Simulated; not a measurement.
# ³³S NMR of the central transition in SnS

Cell: a computed structure from the Materials Project (it need not be an observed phase), its atoms then relaxed with PBE in this cell.

```cif
data_SnS
_symmetry_space_group_name_H-M 'Pnma'
_symmetry_Int_Tables_number 62
_cell_length_a 11.3920
_cell_length_b 3.9569
_cell_length_c 4.5328
_cell_angle_alpha 90.000
_cell_angle_beta 90.000
_cell_angle_gamma 90.000
loop_
_atom_site_label
_atom_site_type_symbol
_atom_site_symmetry_multiplicity
_atom_site_Wyckoff_symbol
_atom_site_fract_x
_atom_site_fract_y
_atom_site_fract_z
Sn Sn 4 c 0.6204 0.2500 0.3629
S S 4 c 0.3503 0.2500 0.0244
```

One atom of each set is listed.

Level of theory: DFT, r2SCAN, plane waves and PAW, scalar-relativistic, 500 eV cutoff, Γ-centred 3×8×7 k-points, Fermi–Dirac smearing 0.01 eV.

³³S has I = 3/2 and Q = -69.40 mb (Pyykkö 2018); at 18.8 T its Larmor frequency is ν₀ = 61.5 MHz. Only the quadrupole interaction is simulated: positions count from each site's isotropic chemical shift, and J coupling is left out, as are shift anisotropy and dipolar coupling, which fast spinning averages.

Simulated pattern of one S site (fast magic-angle spinning, Gaussian broadening 2 kHz):

offset (kHz), height and a bar:
```
   -47.55          0 
   -45.63          4 #
   -43.71          6 ##
   -41.79          6 ##
   -39.87          6 ##
   -37.95          7 ##
   -36.03          7 ##
   -34.11          7 ##
   -32.19          8 ##
   -30.27         24 #######
   -28.35         77 #######################
   -26.43         70 #####################
   -24.51         52 ################
   -22.59         46 ##############
   -20.66         44 #############
   -18.74         43 #############
   -16.82         44 #############
   -14.90         46 ##############
   -12.98         50 ###############
   -11.06         59 ##################
    -9.14         81 ########################
    -7.22        100 ##############################
    -5.30         35 ##########
    -3.38          1
```

Question: Which |C_Q| and η does the pattern imply?

Answer: The pattern spans 40.3 kHz before broadening and its centre of gravity is at -18.4 kHz, which fixes P_Q; the places of the horns and steps fix η. That gives P_Q = 6.72 MHz, |C_Q| = 6.72 MHz and η = 0.08. The sign of C_Q can't be read from the pattern.

At S V_zz stands upright on the plane through its three neighbours (within 12°).

Without spin–orbit coupling (the program notes it for Sn) the gradients can shift by some per cent, and by up to a factor of two, as the program warns.

The run behind this (8 atoms in its input) took 2.5 min of wall time on one thread of Arm Neoverse N1, with a peak memory of 1 GiB. The command was `dft run input.yaml --threads 1 --pin off --max-ram 3072MiB --backend cpu --events-out ev --progress --plain --runs-dir out`. The host was shared with other jobs. The program was a development build.
